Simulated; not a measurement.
The cell was built from the rocksalt type and relaxed in the same program, and has space group Fm-3m; it needn't be a known or the stable phase.

A run on SiRu: DFT, PBE, all-electron LAPW, scalar-relativistic. The input:

```yaml
crystal:
  lattice:
    - [0.0, 2.4429284938, 2.4429284938]
    - [2.4429284938, 0.0, 2.4429284938]
    - [2.4429284938, 2.4429284938, 0.0]
  atoms:
    - { symbol: Ru, position: [0.0, 0.0, 0.0] }
    - { symbol: Si, position: [0.5, 0.5, 0.5] }
kpoints:
  mp_grid: { grid: [12, 12, 12] }
scf:
  occupations: { method: fermi_dirac, width: 0.08 }
hamiltonian:
  xc: pbe
  pseudopotentials:
    kind: all_electron
    lapw: { basis_error: 0.001, muffin_tin_radii: { Ru: 1.37, Si: 1.37 } }
output:
  forces: true
  stress: true
  eigenvalues: true
```

Problem. Did this run give a result to trust?

Solution. No. The input was rejected before any iteration. The typed spheres overlap: twice 1.370 Å exceeds the shortest distance, 2.443 Å; smaller radii, or none typed, cure it. It says:
```
Error: `kind: all_electron` solves this crystal on LAPW (the input types lapw, or this build lists no dataset of some species for it), and no LAPW basis is found for it: the given muffin-tin radii of Si and Ru, or the smallest supported ones, add up to 2.740 Å, and 2.443 Å are free between these atoms; give smaller radii, or leave one out; where each species has a listed dataset, leave lapw and dirac_shells out and run without spin–orbit coupling, or set another kind (and leave the keys of all_electron out)
```
 The same cell converged in the base run, which differs by not having this change: all sphere radii typed as 1.37 A.
